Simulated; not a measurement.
# What a trial cell of SiGe₂ relaxes into

The calculation used an electronic-structure code, DFT PBE, scalar-relativistic, plane waves, PAW. Cutoff 420 eV, Gaussian smearing, Γ-centred meshes. Cell and atoms relax first on a coarse mesh, the cell is then made exact in the group found at 0.06 to 0.08 Å, and last on a converged mesh; the steps can't lower the symmetry of their start. No spin polarisation.

This trial cell of SiGe₂ was written down by chemical analogy (Imma, No. 74). Its size is a guess.

Space group Imma (No. 74). a = 3.940 Å, b = 11.820 Å, c = 5.570 Å, α = 90.00°, β = 90.00°, γ = 90.00°
```json
{"atom": "Si", "site": "4e", "symmetry": "mm2", "x": "0.5000", "y": "0.2500", "z": "0.6250"}
{"atom": "Ge", "site": "8h", "symmetry": "m..", "x": "0.0000", "y": "0.4167", "z": "0.1250"}
```

Energies over the elements count from the elements' standard structures at the same level, with no fitted energy shifts.

Problem. Where does the relaxation end?

Solution. The symmetry stays Imma (No. 74). The volume per atom grows by 4.4 %, from 21.6 to 22.6 Å³. The shortest distance goes from 2.41 Å (Si–Ge, Ge–Ge and Si–Si) to 2.40 Å (Si–Si). Conventional cell: a = 3.994 Å, b = 11.992 Å, c = 5.655 Å. Si has 2 Si at 2.40 Å and 2 Ge at 2.43 Å; around Ge lie 1 Si at 2.43 Å and 3 Ge at 2.47–2.49 Å.

```
CELL_PARAMETERS angstrom
-1.99716 5.99589 2.82743
1.99716 -5.99589 2.82743
1.99716 5.99589 -2.82743
ATOMIC_POSITIONS crystal
Si 0.88297 0.13297 0.75000
Si 0.11703 0.86703 0.25000
Ge 0.53409 0.12076 0.41332
Ge 0.46591 0.87924 0.58668
Ge 0.20744 0.12076 0.08668
Ge 0.79256 0.87924 0.91332
```

Problem. How does it come out in energy, and is it a metal?

Solution.

| Item | Value |
| --- | --- |
| Formation energy | +0.012 eV/atom |
| Gap on the 12×12×12 mesh of the 6-atom cell | 0.41 eV |

The formation energy is too near zero to say whether this cell lies below the elements.

The last run used Gaussian smearing of 0.02 eV. Kohn–Sham gaps at this level usually fall short of measured ones. A later test with randomly moved atoms came back to the same energy, though modes that don't fit the test's cell weren't probed.

Of two of the runs behind this (PBE cell relaxation; inputs of 6 atoms), the shorter needed 70 s of wall time and the longer 13 min, on one thread of Intel Xeon at 2.5 GHz (Skylake/Cascade Lake). Launch command: `dft run input.yaml --threads 1 --pin off --max-ram 2560MiB --backend cpu --events-out ev --progress --plain --runs-dir out`. The hosts were shared with other jobs. The program was a development build.
